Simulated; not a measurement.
Input and output of a single-point calculation on InGa3N4 as one 8-atom ordering (P-4m2) on the zincblende lattice (r2SCAN). Cell and atoms come from a relaxation with r2SCAN.

```yaml
crystal:
  lattice:
    - [3.2576606463, 0.0, 0.0]
    - [0.0, 3.2576606463, 0.0]
    - [0.0, 0.0, 9.3006318218]
  atoms:
    - { symbol: Ga, position: [0.0, 0.0, 0.7645209148] }
    - { symbol: "N", position: [0.0, 0.5, 0.8823748203] }
    - { symbol: Ga, position: [0.5, 0.5, 0.0] }
    - { symbol: "N", position: [0.5, 0.0, 0.1176251797] }
    - { symbol: Ga, position: [0.0, 0.0, 0.2354790852] }
    - { symbol: "N", position: [0.0, 0.5, 0.3520366159] }
    - { symbol: In, position: [0.5, 0.5, 0.5] }
    - { symbol: "N", position: [0.5, 0.0, 0.6479633841] }
kpoints:
  mp_grid: { grid: [8, 8, 4] }
  band_path:
    path:
      - [0.0, 0.0, 0.0]
      - [0.0, 0.5, 0.0]
      - [0.5, 0.5, 0.0]
      - [0.0, 0.0, 0.5]
      - [0.0, 0.5, 0.5]
      - [0.5, 0.5, 0.5]
    npoints: 1
hamiltonian:
  xc: r2scan
scf:
  occupations: { method: fixed }
  n_extra_bands: 6
output:
  forces: true
  stress: true
  eigenvalues: true
```

Some lines of the output have been replaced by numbered gaps.
```
Pseudopotential: Ga, paw, valence charge 13, recommended cutoff 500 eV (meta_gga)
Pseudopotential: N, paw, valence charge 5, recommended cutoff 500 eV (meta_gga)
Pseudopotential: In, paw, valence charge 13, recommended cutoff 500 eV (meta_gga)
Functional definition: r2SCAN
Crystal: 8 atoms, lattice volume = 98.702 Å³
Basis set: ecut = 500 eV, 2509 PW (Γ)
Bands: 42, of which v1, the nominal top of the filled ones, is band 36 counted from 1 (35 counted from 0)
Symmetry: 8 space group operations
Space group: P-4m2 (ITA 115)
k-points: 45 of 256 (time reversal used)
SCF 1 converged in 8 iterations: F = -18525.628256 eV  dr2 = 4.30e-8
SCF converged after 8 iterations
Free energy (F): -18525.628256 eV
[1]
--- Per-component energies (eV) ---
  E_band       = -53.366453
  E_kinetic    = 1114.721279
  E_local      = -7244.499781
  E_nonlocal   = 1844.652745
  E_hartree    = 3255.506410
  E_xc         = -624.448959
  E_vxc        = -620.025936
  E_paw        = -10728.669758
  E_vpaw       = -1694.792732
  E_vtau       = 35.559794
  E_ewald      = -6141.778216
  E_core_change = -1.111922
--- Forces (eV/Å), atoms counted from 1 ---
  atom   1  Ga      0.00000      0.00000      0.00029
  atom   2  N       0.00000      0.00000      0.00029
  atom   3  Ga      0.00000      0.00000      0.00000
  atom   4  N       0.00000      0.00000    -0.00029
  atom   5  Ga      0.00000      0.00000    -0.00029
  atom   6  N       0.00000      0.00000    -0.00187
  atom   7  In      0.00000      0.00000      0.00000
  atom   8  N       0.00000      0.00000      0.00187
--- Stress (GPa, compression-positive) ---
[2]
--- Band table (eV; the first three rows and the last of 45) ---
[3]
```

The rows of the band table are 0: (0, 0, 0) = Γ, 1: (0, 0, 1/4), 2: (0, 0, -1/2) = Z, 44: (-1/2, -1/2, -1/2) = A.

Q: Fill in the blanks. They hold the Fermi energy and the band table, the stress.

A:
```
[1]
Fermi energy:    9.573398 eV
[2]
        0.000276       0.000000       0.000000
        0.000000       0.000276       0.000000
        0.000000       0.000000       0.002133
  P = ⅓ Tr σ = 0.0009 GPa (0.009 kbar)
[3]
  k-point 0: bands = […, 7.8153, 8.2905, 8.2905, 9.3622, 9.5734, 9.5734, 10.8147, 13.2499, 14.0230, 14.1945, …]
  k-point 1: bands = […, 7.5483, 8.5983, 8.5983, 8.8000, 9.4664, 9.4664, 11.3906, 13.1915, 13.6827, 14.1610, …]
  k-point 2: bands = […, 7.8487, 7.9047, 8.8936, 8.8936, 9.2858, 9.2858, 12.1126, 12.6986, 13.6441, 14.0121, …]
  k-point 44: bands = […, 6.3110, 6.4353, 6.4630, 6.4630, 6.5210, 6.6693, 14.0493, 14.0493, 14.5940, 14.5940, …]
```
Only the leading digits can be foreseen; the rest is this run's record.

Command: `dft run input.yaml --threads 4 --pin off --max-ram 6451MiB --backend cpu --events-out ev --progress --plain --runs-dir out`.

Q: It took 13 s on 4 threads of Arm Neoverse V1, on a shared host. What peak of host memory did it reach?

A: About 0.63 GiB.

Values at 0 K without nuclear motion; spin polarisation is off, and the phase may be a hypothetical one.

No spin-orbit coupling is included; it can move band edges with weight on the heavy atoms by tenths of an eV.
